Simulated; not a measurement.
Trial structure of Cu3TeAs4, not yet relaxed:

```cif
data_structure
_symmetry_space_group_name_H-M 'P-43m'
_symmetry_Int_Tables_number 215
_cell_length_a 5.7081
_cell_length_b 5.7081
_cell_length_c 5.7081
_cell_angle_alpha 90.000
_cell_angle_beta 90.000
_cell_angle_gamma 90.000
_cell_volume 185.98
loop_
_atom_site_label
_atom_site_type_symbol
_atom_site_symmetry_multiplicity
_atom_site_Wyckoff_symbol
_atom_site_fract_x
_atom_site_fract_y
_atom_site_fract_z
_atom_site_occupancy
Cu1 Cu 3 d 0.00000 0.00000 0.50000 1
Te1 Te 1 a 0.00000 0.00000 0.00000 1
As1 As 4 e 0.24285 0.75715 0.75715 1
```

Theory: DFT PBE, scalar-relativistic, plane waves, PAW. Settings: cutoff 420 eV, Γ-centred mesh 4×4×4 on the computed 8-atom cell, Gaussian smearing of 0.10 eV; no spin polarisation.

Energies over the elements count from the elements' standard structures at the same level, with no fitted energy shifts.

Q: What does a single point on this coarse mesh give?

A: The pressure is 9.2 GPa (it wants to expand), the largest force is 2.94 eV/Å, and the energy is +0.64 eV/atom against the elements. The shortest distance is 2.40 Å.

Q: Is it a good guess?

A: A rough one: relaxing gains about 0.38 eV/atom (the start's value is from the coarse mesh, so the gain is rough) in 14 ionic steps and ends at +0.26 eV/atom on the finer mesh. The symmetry stays P-43m (No. 215). The volume per atom shrinks by 15.5 %, from 23.2 to 19.6 Å³. The shortest distance goes from 2.40 Å (Te–As) to 2.66 Å (Cu–As). Conventional cell: a = 5.396 Å. Cu has 4 As at 2.66 Å and 2 Te at 2.70 Å; Te is surrounded by 6 Cu at 2.70 Å and 4 As at 3.04 Å; around As lie 3 Cu at 2.66 Å, 3 As at 2.66 Å and 1 Te at 3.04 Å.

The last run used an 8×8×8 mesh for its 8-atom cell and Gaussian smearing of 0.10 eV. These runs have no spin–orbit coupling, which can matter for Te. The cell is a metal run without spin; a magnetic state may lie lower. The reference forms of As and Te are held partly by dispersion forces, which this level lacks. The relaxation can't lower the symmetry of the start, and the grade says only how near the guess is to its own end. Symmetry constrained the relaxation, so the result can be a saddle point.

Wall times with 8 atoms in the input, where recorded: PBE single point, 24 s; PBE cell relaxation (2 runs), 3.6 to 7.5 min each. They ran on one thread of Intel Xeon at 2.5 GHz (Skylake/Cascade Lake). Launch command: `dft run input.yaml --threads 1 --pin off --max-ram 2560MiB --backend cpu --events-out ev --progress --plain --runs-dir out`. This isn't a like-for-like benchmark. The hosts were shared, so the times are rough. The program was a development build.
